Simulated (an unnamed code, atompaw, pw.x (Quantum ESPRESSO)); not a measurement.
# Equation-of-state test of one PAW (atompaw) potential (tantalum)

Ta, PAW, made with atompaw 4.2.0.5 (PBEsol, scalar-relativistic). Core [Kr] 4d10 4f14 5s2, reference 5p6 5d3 6s2 6p0. Waves: 6s (bound): rc 2.40 bohr; 6s channel at 2.25 Ry: rc 2.40 bohr; 5p (bound): rc 1.60 bohr; 6p (bound, empty): rc 2.40 bohr; 5d (bound): rc 1.85 bohr; 5d channel at 1.4 Ry: rc 1.85 bohr. Local part: bessel scheme, radius 1.60 bohr. Core correction: smooth core density matched at 1.55 bohr. Augmentation charge: gaussian compensation charge, radius 2.05 bohr; PAW radius 2.40 bohr; waves and projectors: custom polynom gramschmidtortho.

Crystal test: diamond Ta in pw.x 7.5, no spin, 8³ k-points, Fermi–Dirac smearing 0.01 Ry, cutoffs 55/550 Ry. The lattice is a test structure that the element need not adopt, and mesh and smearing are coarse.

pw.x input:

```
&control
  calculation='scf', prefix='x', pseudo_dir='./', outdir='./tmp', tstress=.true., disk_io='low'
/
&system
  ibrav=0, nat=2, ntyp=1, ecutwfc=55, ecutrho=550, nbnd=20,
  occupations='smearing', smearing='fd', degauss=0.01
/
&electrons
  conv_thr=1e-09, mixing_beta=0.4, electron_maxstep=70
/
ATOMIC_SPECIES
Ta 1.0 Ta.UPF
CELL_PARAMETERS angstrom
  0.00000000 3.00406855 3.00406855
  3.00406855 0.00000000 3.00406855
  3.00406855 3.00406855 0.00000000
ATOMIC_POSITIONS crystal
Ta 0.0000 0.0000 0.0000
Ta 0.2500 0.2500 0.2500
K_POINTS automatic
8 8 8 0 0 0
```

```bash
pw.x < Ta.scf.in > Ta.scf.out
```

Problem. How does the run end?

Solution. Failed: no self-consistency to 1e-9 Ry within 70 iterations. Note: ghost state, extra bound levels that the all-electron valence spectrum of the same l lacks: s at -96.4 eV. A true bound ghost makes a file unfit for plane-wave use. The log shows:

```
     charge density cutoff     =     550.0000  Ry
     scf convergence threshold =      1.0E-09
     Exchange-correlation= SLA PW PSX PSC
     number of k points=    29  Fermi-Dirac smearing, width (Ry)=  0.0100
     negative rho (up, down):  2.899E-02 0.000E+00
     iteration #  1     ecut=    55.00 Ry     beta= 0.40
     negative rho (up, down):  5.213E-02 0.000E+00
     total energy              =   -1389.70434222 Ry
     estimated scf accuracy    <       1.21932710 Ry
     iteration #  2     ecut=    55.00 Ry     beta= 0.40
     negative rho (up, down):  1.210E-01 0.000E+00
     total energy              =   -1390.44272008 Ry
     estimated scf accuracy    <       0.15101936 Ry
     iteration #  3     ecut=    55.00 Ry     beta= 0.40
     negative rho (up, down):  1.780E-01 0.000E+00
     total energy              =   -1390.70619110 Ry
     estimated scf accuracy    <       0.23520391 Ry
     iteration #  4     ecut=    55.00 Ry     beta= 0.40
     negative rho (up, down):  6.112E-01 0.000E+00
     total energy              =   -1391.07207346 Ry
     estimated scf accuracy    <       0.17490848 Ry
     [... 62 iterations left out ...]
     iteration # 67     ecut=    55.00 Ry     beta= 0.40
     negative rho (up, down):  5.901E-01 0.000E+00
     total energy              =   -1391.15579104 Ry
     estimated scf accuracy    <       0.00007983 Ry
     iteration # 68     ecut=    55.00 Ry     beta= 0.40
     negative rho (up, down):  5.918E-01 0.000E+00
     total energy              =   -1391.15569055 Ry
     estimated scf accuracy    <       0.00008722 Ry
     iteration # 69     ecut=    55.00 Ry     beta= 0.40
     negative rho (up, down):  5.952E-01 0.000E+00
     total energy              =   -1391.15548316 Ry
     estimated scf accuracy    <       0.00006498 Ry
     iteration # 70     ecut=    55.00 Ry     beta= 0.40
     negative rho (up, down):  6.052E-01 0.000E+00
     total energy              =   -1391.15472261 Ry
     estimated scf accuracy    <       0.00003483 Ry
     convergence NOT achieved after  70 iterations: stopping
```
